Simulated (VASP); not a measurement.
# AlN (P6_3mc) in VASP: a series of runs, part 2 of 2

VASP 6.6.1. The steps go on from the part before.

## 4. Relaxation of cell and atoms, PBEsol

INCAR reads:

```
SYSTEM = AlN
PREC     = Accurate       ! precision mode
ENCUT    = 600            ! plane-wave cutoff, eV
EDIFF    = 1E-6           ! SCF threshold, eV
ISMEAR   = 0              ! smearing method
SIGMA    = 0.03           ! smearing width, eV
LREAL    = .False.        ! projectors in reciprocal space
LASPH    = .True.         ! aspherical terms in the spheres
NELM     = 80             ! most SCF steps
ALGO     = Normal         ! electronic algorithm
ISIF     = 3              ! what is computed and relaxed
LWAVE    = .False.        ! write WAVECAR
LCHARG   = .False.        ! write CHGCAR
GGA      = PS             ! functional
IBRION   = 2              ! ionic algorithm
NSW      = 90             ! ionic steps
EDIFFG   = -0.01          ! ionic threshold
KPAR     = 4
```

KPOINTS reads:

```
Automatic mesh
0
Gamma
  12 12 5
  0 0 0
```

POSCAR reads:

```
AlN
1.0
    3.0972944900      0.0000000000      0.0000000000
   -1.5486472500      2.6823357100      0.0000000000
    0.0000000000      0.0000000000      5.0316425600
Al N
2 2
Direct
    0.3333333300      0.6666666700      0.0000000000
    0.6666666700      0.3333333300      0.5000000000
    0.3333333300      0.6666666700      0.3750000000
    0.6666666700      0.3333333300      0.8750000000
```

Potentials or basis: VASP PAW PBE potentials, release 64 (Al, N).

Launch:

```
cat potpaw_PBE.64/Al/POTCAR potpaw_PBE.64/N/POTCAR > POTCAR
mpirun -np 4 vasp_std > vasp.out
```

OUTCAR:

```text
SYSTEM = AlN
   PREC = Accurate
   ENCUT = 600
   EDIFF = 1E-6
   ISMEAR = 0
   LREAL = .False.
   LASPH = .True.
   NELM = 80
   ISIF = 3
   GGA = PS
   IBRION = 2
   NSW = 90
   EDIFFG = -0.01

 ion  position               nearest neighbor table
   1  0.333  0.667  0.000-   3 1.89   4 1.90   4 1.90   4 1.90   2 3.09   2 3.09   2 3.09   2 3.09
                             2 3.09   2 3.09
   2  0.667  0.333  0.500-   4 1.89   3 1.90   3 1.90   3 1.90   1 3.09   1 3.09   1 3.09   1 3.09
                             1 3.09   1 3.09
   3  0.333  0.667  0.375-   1 1.89   2 1.90   2 1.90   2 1.90
   4  0.667  0.333  0.875-   2 1.89   1 1.90   1 1.90   1 1.90

  LATTYP: Found a hexagonal cell.
 ALAT       =     3.0972944900
 C/A-ratio  =     1.6245283024

  Lattice vectors:

 A1 = (   3.0972944900,   0.0000000000,   0.0000000000)
 A2 = (  -1.5486472500,   2.6823357100,   0.0000000000)
 A3 = (   0.0000000000,   0.0000000000,   5.0316425600)

Analysis of symmetry for initial positions (statically):
=====================================================================
 Subroutine PRICEL returns:
 Original cell was already a primitive cell.

 Routine SETGRP: Setting up the symmetry group for a
 hexagonal supercell.

 Subroutine GETGRP returns: Found 12 space group operations
 (whereof  6 operations were pure point group operations)
 out of a pool of 24 trial point group operations.

The static configuration has the point symmetry C_3v.
 The point group associated with its full space group is C_6v.

Analysis of symmetry for dynamics (positions and initial velocities):
=====================================================================
 Subroutine PRICEL returns:
 Original cell was already a primitive cell.

 Routine SETGRP: Setting up the symmetry group for a
 hexagonal supercell.

 Subroutine GETGRP returns: Found 12 space group operations
 (whereof  6 operations were pure point group operations)
 out of a pool of 24 trial point group operations.

[... 148 lines left out ...]

 Free energy of the ion-electron system (eV)
  ---------------------------------------------------
  ext. energy  EPLUGINS =         0.00000000
  ---------------------------------------------------
  free energy    TOTEN  =       -31.30437881 eV

  energy without entropy =      -31.30437881  energy(sigma->0) =      -31.30437881

------------------------ aborting loop because EDIFF is reached ----------------------------------------

  FORCE on cell =-STRESS in cart. coord.  units (eV):
  Direction    XX          YY          ZZ          XY          YZ          ZX
  --------------------------------------------------------------------------------------
  -------------------------------------------------------------------------------------
  Total        0.1643043      0.1643043     -0.1656896     -0.0000000      0.0000000      0.0000000
  in kB        6.2972968      6.2972968     -6.3503895     -0.0000000      0.0000000      0.0000000
  external PRESSURE =       2.0814014 kB  Pullay stress =       0.0000000 kB
[... 139 lines left out ...]
--------------------------------------- Ionic step        5  -------------------------------------------

 number of electron      16.0000001 magnetization

 Free energy of the ion-electron system (eV)
  ---------------------------------------------------
  ext. energy  EPLUGINS =         0.00000000
  ---------------------------------------------------
  free energy    TOTEN  =       -31.31569024 eV

  energy without entropy =      -31.31569024  energy(sigma->0) =      -31.31569024

 E-fermi :   6.2013     XC(G=0): -11.1005

 val. band max:        6.0507737069   @ k =   0.0000   0.0000   0.0000
 cond. band min:      10.1663176799   @ k =   0.0000   0.0000   0.0000
 fundamental gap:      4.1155439731
 Fermi energy:         6.2013339598

 k-point     1 :       0.0000    0.0000    0.0000
  band No.  band energies     occupation
      1      -9.1107      2.00000
      2      -6.9303      2.00000
      3       0.0006      2.00000
      4       5.1754      2.00000
      5       5.1754      2.00000
      6       5.8297      2.00000
      7       5.8297      2.00000
      8       6.0508      2.00000
      9      10.1663      0.00000
     10      12.6011      0.00000
     11      16.5450      0.00000
     12      17.0731      0.00000
[... 331 lines left out ...]
 k-point    24 :       0.3333    0.0000    0.2000
  band No.  band energies     occupation
      1      -7.7355      2.00000
      2      -6.5655      2.00000
      3       1.0485      2.00000
      4       2.0606      2.00000
      5       2.7846      2.00000
      6       4.2904      2.00000
      7       5.2595      2.00000
      8       5.3407      2.00000
      9      11.6779      0.00000
     10      12.5657      0.00000
     11      14.5649      0.00000
     12      16.0796      0.00000

 [... further k-points ...]

------------------------ aborting loop because EDIFF is reached ----------------------------------------

  FORCE on cell =-STRESS in cart. coord.  units (eV):
  Direction    XX          YY          ZZ          XY          YZ          ZX
  --------------------------------------------------------------------------------------
  -------------------------------------------------------------------------------------
  Total       -0.0343118     -0.0343118     -0.0125031      0.0000000     -0.0000000      0.0000000
  in kB       -1.3140605     -1.3140605     -0.4788377      0.0000000     -0.0000000      0.0000000
  external PRESSURE =      -1.0356529 kB  Pullay stress =       0.0000000 kB
[... 19 lines left out ...]
  FREE ENERGIE OF THE ION-ELECTRON SYSTEM (eV)
  ---------------------------------------------------
  free  energy   TOTEN  =       -31.3156902405 eV

  energy  without entropy=      -31.3156902405  energy(sigma->0) =      -31.31569024

 reached required accuracy - stopping structural energy minimisation
```

Run time: 31 s. Hardware: 4 MPI ranks of Intel Xeon Platinum 8488C (Sapphire Rapids), shared host; peak memory 0.18 GiB.

Results:

```
Free energy                            : -31.3157 eV
Relaxed volume                         : 10.46 Å³/atom
Relaxed cell                           : a = 3.114 Å, b = 3.114 Å, c = 4.983 Å, α = 90.00°, β = 90.00°, γ = 120.00°
Space group after relaxing (to 0.05 Å) : P6_3mc (No. 186)
Energy gained by relaxing              : 2.8 meV/atom
Ionic steps                            : 5
Pressure after relaxing                : -0.1 GPa
Largest force after relaxing           : 0.008 eV/Å
Band gap on the k mesh                 : 4.12 eV, direct
```

Forces on the atoms (eV/Å):
```
Al   0.000  0.000 -0.008
Al   0.000  0.000 -0.008
N    0.000  0.000  0.008
N    0.000  0.000  0.008
```

Step by step:
```csv
step,energy change (eV),largest force (eV/Å),pressure (GPa),volume (Å³)
1,0.0000,0.2852,0.21,41.80
2,-0.0083,0.0337,-0.23,41.88
3,-0.0083,0.0394,-0.23,41.89
4,-0.0113,0.0157,-0.08,41.83
5,-0.0113,0.0083,-0.10,41.83
```

Final structure:
```
CELL_PARAMETERS angstrom
3.11352 0.00000 0.00000
-1.55676 2.69639 0.00000
0.00000 0.00000 4.98316
ATOMIC_POSITIONS crystal
Al 0.33333 0.66667 0.99657
Al 0.66667 0.33333 0.49657
N 0.33333 0.66667 0.37843
N 0.66667 0.33333 0.87843
```

Levels at points of the mesh, in eV from the valence-band top:
| k point | band 6 | band 7 | band 8 | band 9 | band 10 | band 11 |
| --- | --- | --- | --- | --- | --- | --- |
| (0.00, 0.00, 0.00) | -0.22 | -0.22 | 0.00 | 4.12 | 6.55 | 10.49 |
| (0.50, 0.00, 0.00) | -2.11 | -1.81 | -0.70 | 5.67 | 5.67 | 8.07 |

Caveat: the PAW data sets were made with another functional, which shifts forces and pressure a little; an odd mesh through Γ misses points on the zone boundary, where band edges often lie.

## 5. Relaxation of cell and atoms, PBEsol

INCAR, as its differences from that of step 4:

```diff
@@ -3,3 +3,3 @@
 ENCUT    = 600            ! plane-wave cutoff, eV
-EDIFF    = 1E-6           ! SCF threshold, eV
+EDIFF    = 1E-7           ! SCF threshold, eV
 ISMEAR   = 0              ! smearing method
@@ -16,3 +16,3 @@
 NSW      = 90             ! ionic steps
-EDIFFG   = -0.01          ! ionic threshold
+EDIFFG   = -0.005         ! ionic threshold
 KPAR     = 4
```

KPOINTS is that of step 4.

POSCAR reads:

```
AlN                                     
1.0
    3.1135200728     -0.0000000000     -0.0000000000
   -1.5567600414      2.6963874769      0.0000000000
    0.0000000000      0.0000000000      4.9831638549
  Al              N             
     2     2
Direct
     0.3333333300000021    0.6666666699999979    0.9965736044752396
     0.6666666699999979    0.3333333300000021    0.4965736044752395
     0.3333333300000021    0.6666666699999979    0.3784263955247605
     0.6666666699999979    0.3333333300000021    0.8784263955247604
```

Launch:

```
cat potpaw_PBE.64/Al/POTCAR potpaw_PBE.64/N/POTCAR > POTCAR
mpirun -np 4 vasp_std > vasp.out
```

Wall time 21 s (4 MPI ranks of Intel Xeon Platinum 8488C (Sapphire Rapids), shared host); peak memory 0.18 GiB.

It converged, with:

```
Free energy                            : -31.3157 eV
Relaxed volume                         : 10.45 Å³/atom
Relaxed cell                           : a = 3.113 Å, b = 3.113 Å, c = 4.983 Å, α = 90.00°, β = 90.00°, γ = 120.00°
Space group after relaxing (to 0.05 Å) : P6_3mc (No. 186)
Energy gained by relaxing              : 0.0 meV/atom
Ionic steps                            : 3
Pressure after relaxing                : 0.0 GPa
Band gap on the k mesh                 : 4.12 eV, direct
```

Final structure:
```
Al N
1.0
     3.11281    0.00000    0.00000
    -1.55640    2.69577    0.00000
     0.00000    0.00000    4.98284
Al N
2 2
Direct
  0.33333 0.66667 0.99653
  0.66667 0.33333 0.49653
  0.33333 0.66667 0.37847
  0.66667 0.33333 0.87847
```

Levels at points of the mesh, in eV from the valence-band top:
| k point | band 4 | band 5 | band 6 | band 7 | band 8 | band 9 | band 10 | band 11 | band 12 |
| --- | --- | --- | --- | --- | --- | --- | --- | --- | --- |
| (0.00, 0.00, 0.00) | -0.88 | -0.88 | -0.22 | -0.22 | 0.00 | 4.12 | 6.56 | 10.50 | 11.03 |
| (0.50, 0.00, 0.00) | -4.20 | -3.38 | -2.11 | -1.81 | -0.70 | 5.67 | 5.67 | 8.08 | 10.16 |

Caveat: the PAW data sets were made with another functional, which shifts forces and pressure a little; an odd mesh through Γ misses points on the zone boundary, where band edges often lie.

## 6. Relaxation of cell and atoms, PBEsol

INCAR reads:

```
SYSTEM = AlN
ALGO = Normal
EDIFF = 1E-6
EDIFFG = -0.01
ENCUT = 600
GGA = PS
IBRION = 2
ISIF = 3
ISMEAR = 0
LASPH = .True.
LCHARG = .False.
LREAL = .False.
LWAVE = .False.
NELM = 80
NSW = 90
PREC = Accurate
SIGMA = 0.03
```

KPOINTS reads:

```
k-points
0
Gamma
  12 12 5
  0 0 0
```

POSCAR reads:

```
AlN
1.0
    3.0972944900      0.0000000000      0.0000000000
   -1.5486472500      2.6823357100      0.0000000000
    0.0000000000      0.0000000000      5.0316425600
Al N
2 2
Direct
    0.3333333300      0.6666666700      0.0000000000
    0.6666666700      0.3333333300      0.5000000000
    0.3333333300      0.6666666700      0.3750000000
    0.6666666700      0.3333333300      0.8750000000
```

Potentials or basis: VASP PAW PBE potentials, release 64 (Al, N).

Launch:

```
cat potpaw_PBE.64/Al/POTCAR potpaw_PBE.64/N/POTCAR > POTCAR
mpirun -np 1 vasp_std > vasp.out
```

It took 66 s on 1 thread of Intel Xeon Platinum 8259CL at 2.50GHz (Skylake/Cascade Lake), shared host; peak memory 0.19 GiB.

Results (log left out):

```yaml
Free_energy: -31.3157 eV
Relaxed_volume: 10.46 Å³/atom
Relaxed_cell: a = 3.114 Å, b = 3.114 Å, c = 4.983 Å, α = 90.00°, β = 90.00°, γ = 120.00°
Space_group_after_relaxing_to_0.05_Å: P6_3mc (No. 186)
Energy_gained_by_relaxing: 2.8 meV/atom
Ionic_steps: 5
Pressure_after_relaxing: -0.1 GPa
Largest_force_after_relaxing: 0.008 eV/Å
Band_gap_on_the_k_mesh: 4.12 eV, direct
```

Forces in eV/Å, atoms in the order of the input:
```
Al   0.000  0.000 -0.008
Al   0.000  0.000 -0.008
N    0.000  0.000  0.008
N    0.000  0.000  0.008
```

Stress tensor (GPa, compression positive):
```
-0.13  0.00  0.00
 0.00 -0.13  0.00
 0.00  0.00 -0.05
```

The path:
```tsv
step	energy change (eV)	largest force (eV/Å)	pressure (GPa)	volume (Å³)
1	0.0000	0.2852	0.21	41.80
2	-0.0083	0.0337	-0.23	41.88
3	-0.0083	0.0394	-0.23	41.89
4	-0.0113	0.0157	-0.08	41.83
5	-0.0113	0.0083	-0.10	41.83
```

Final structure:
```yaml
crystal:
  lattice:
    - [3.11352, 0.00000, 0.00000]
    - [-1.55676, 2.69639, 0.00000]
    - [0.00000, 0.00000, 4.98316]
  atoms:
    - { symbol: Al, position: [0.33333, 0.66667, 0.99657] }
    - { symbol: Al, position: [0.66667, 0.33333, 0.49657] }
    - { symbol: N, position: [0.33333, 0.66667, 0.37843] }
    - { symbol: N, position: [0.66667, 0.33333, 0.87843] }
```

Levels at points of the mesh, in eV from the valence-band top:
```tsv
k point	band 5	band 6	band 7	band 8	band 9	band 10	band 11	band 12
(0.00, 0.00, 0.00)	-0.88	-0.22	-0.22	0.00	4.12	6.55	10.49	11.02
(0.50, 0.00, 0.00)	-3.38	-2.11	-1.81	-0.70	5.67	5.67	8.07	10.16
```

Caveat: the PAW data sets were made with another functional, which shifts forces and pressure a little; an odd mesh through Γ misses points on the zone boundary, where band edges often lie.
